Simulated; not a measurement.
Input

```yaml
crystal:
  lattice:
    - [0.0, 3.9847805326, 3.9847805326]
    - [3.9847805326, 0.0, 3.9847805326]
    - [3.9847805326, 3.9847805326, 0.0]
  atoms:
    - { symbol: Na, position: [0.125, 0.125, 0.125] }
    - { symbol: Na, position: [0.875, 0.875, 0.875] }
hamiltonian:
  xc: rpbe
  pseudopotentials:
    kind: paw
    paw:
      Na: "pseudopotentials/Na.paw"
basis:
  ecutwfc: 420
  fft_grid_basis: typed
kpoints:
  mp_grid: { grid: [8, 8, 8], shift: [0, 0, 0] }
magnetization:
  spin_polarized: false
scf:
  occupations: { method: fermi_dirac, width: 0.1 }
  lower_state_search: "off"
output:
  stress: true
  write_density: true
  write_potential: true
  elf: true
  volumetric_format: npy
```

Terminal output

```
Engine: dft, aarch64-unknown-linux-gnu
Pseudopotentials: kind: paw
Pseudopotential: Na, paw, valence charge 9, recommended cutoff 420 eV (normal) 
Functional definition: RPBE
  parameter kappa = 0.804
  parameter beta = 0.06672455060314922
  exchange = rpbe_x(kappa = kappa, mu = beta*pi^2/3)
  correlation = pbe_c(beta = beta)
Crystal: 2 atoms, lattice volume = 126.544 Å³
Basis set: ecut = 420 eV, 2445 PW (Γ)
Bands: 13, of which v1, the nominal top of the filled ones, is band 9 counted from 1 (8 counted from 0)
Symmetry: 48 space group operations
Space group: Fd-3m (ITA 227), of the structure as read, at distance tolerance 5.0e-5 Å
k-points: 29 of 512
Non-local potential: Na, projectors of the file, l = 0: 3, l = 1: 2, l = 2: 1
PAW form: soft (Blöchl's): semilocal exchange-correlation on the pseudo side does not see the compensation charge
PAW frozen core: Na, regenerated for the run's functional, and the local potential with it (the file was generated under x = pbe(κ = 0.804, μ = 0.2195149727645171), c = pbe(β = 0.06672455060314922))
PAW one-centre angular grid: Na, 110 points (default); XC on 64 Gauss nodes
Initial density: superposition of atomic densities (neutral atoms: chi_scale 0, normalization atom), corrected by the library's trained network
Initial wavefunctions: pseudopotential atomic-orbital guess
Functional: x = rpbe, c = pbe(β = 0.06672455060314922)
SCF iter   1: F=—  HF=-2977.565751 eV  |F-HF|=—  |Δ(HF+E_count)|=         —  Δρ=1.55e-3  dr2=1.84e-3  ethr=1.77e-3  ⟨swp⟩=4.2  Hψ=1812  notcnv=0
SCF iter   2: F=—  HF=-2977.564691 eV  |F-HF|=—  |Δ(HF+E_count)|=   1.06e-3  Δρ=4.13e-4  dr2=3.43e-4  ethr=1.02e-5  ⟨swp⟩=2.0  Hψ=874  notcnv=0
SCF iter   3: F=—  HF=-2977.565056 eV  |F-HF|=—  |Δ(HF+E_count)|=   3.65e-4  Δρ=2.03e-4  dr2=1.50e-4  ethr=1.91e-6  ⟨swp⟩=2.1  Hψ=440  notcnv=0
SCF iter   4: F=—  HF=-2977.565158 eV  |F-HF|=—  |Δ(HF+E_count)|=   1.02e-4  Δρ=8.00e-5  dr2=2.48e-5  ethr=8.31e-7  ⟨swp⟩=2.0  Hψ=424  notcnv=0
SCF iter   5: F=—  HF=-2977.565166 eV  |F-HF|=—  |Δ(HF+E_count)|=   8.38e-6  Δρ=2.49e-5  dr2=9.50e-7  ethr=1.38e-7  ⟨swp⟩=2.0  Hψ=410  notcnv=0
SCF iter   6: F=-2977.565170 eV  HF=-2977.565169 eV  |F-HF|=2.04e-7  |Δ(HF+E_count)|=   2.88e-6  Δρ=5.39e-6  dr2=5.67e-8  ethr=5.56e-10  ⟨swp⟩=6.1  Hψ=2258  notcnv=0
SCF 1 converged in 6 iterations: F = -2977.565170 eV  dr2 = 5.67e-8
SCF converged after 6 iterations
Free energy (F): -2977.565170 eV
Harris-Foulkes:  -2977.565169 eV  (|F-HF|=2.04e-7)
Internal energy: -2977.527383 eV  (E = F + TS)
E sigma→0 (E₀):  -2977.546276 eV
Entropy (-TS):   -0.037787 eV (-18.893 meV/atom)
Fermi energy:    0.022593 eV
--- Per-component energies (eV) ---
  E_band       = -521.348542
  E_kinetic    = 239.463835
  E_local      = -3287.373733  (includes V_loc(G=0)·N_el)
  E_nonlocal   = 229.391700
  E_hartree    = 1236.752025
  E_xc         = -76.466960
  E_vxc        = -97.505050  (∫ρ·V_xc dr)
  E_paw        = -530.868660  (= ΣΔE_a)
  E_vpaw       = -78.823830  (= ΣTr[D̂ρ^β])
  E_aug_tail   = -0.000071  (compensation charges beyond the density's cutoff)
  E_ewald      = -788.375482
  E_core_change = -0.050037  (= ΣΔE_core)
  E_smearing   = -0.037787  (= −TS)
  E_closure    = -0.000000  (closes the sum)
  Σ components = -2977.565170   (vs F -2977.565170, Δ=0.00e0)
--- Stress (GPa, compression-positive) ---
       -0.161150       0.000000      -0.000000
        0.000000      -0.161150       0.000000
       -0.000000       0.000000      -0.161150
  P = ⅓ Tr σ = -0.1612 GPa (-1.612 kbar)
--- Band table (eV; the first three rows and the last of 29) ---
  k-point 0: bands = ["-53.6545", "-53.6509", "-25.4193", "-25.4193", "-25.4193", "-25.3985", "-25.3985", "-25.3985", "-2.2671", "4.1902", "4.1902", "4.1902", "4.5326"]
  k-point 1: bands = ["-53.6544", "-53.6510", "-25.4197", "-25.4197", "-25.4192", "-25.3987", "-25.3982", "-25.3982", "-2.1561", "3.0402", "3.8864", "3.8864", "4.7459"]
  k-point 2: bands = ["-53.6541", "-53.6513", "-25.4204", "-25.4204", "-25.4188", "-25.3992", "-25.3975", "-25.3975", "-1.8255", "1.7125", "3.6281", "3.6281", "4.5850"]
  k-point 28: bands = ["-53.6527", "-53.6527", "-25.4234", "-25.4234", "-25.4091", "-25.4091", "-25.3946", "-25.3946", "0.3523", "0.3523", "1.0702", "1.0702", "5.1129"]
```

Run time: the RPBE equation of state behind this (2 atoms in its input) took 1.7 s on 2 threads (processor not recorded). The program was a development build.
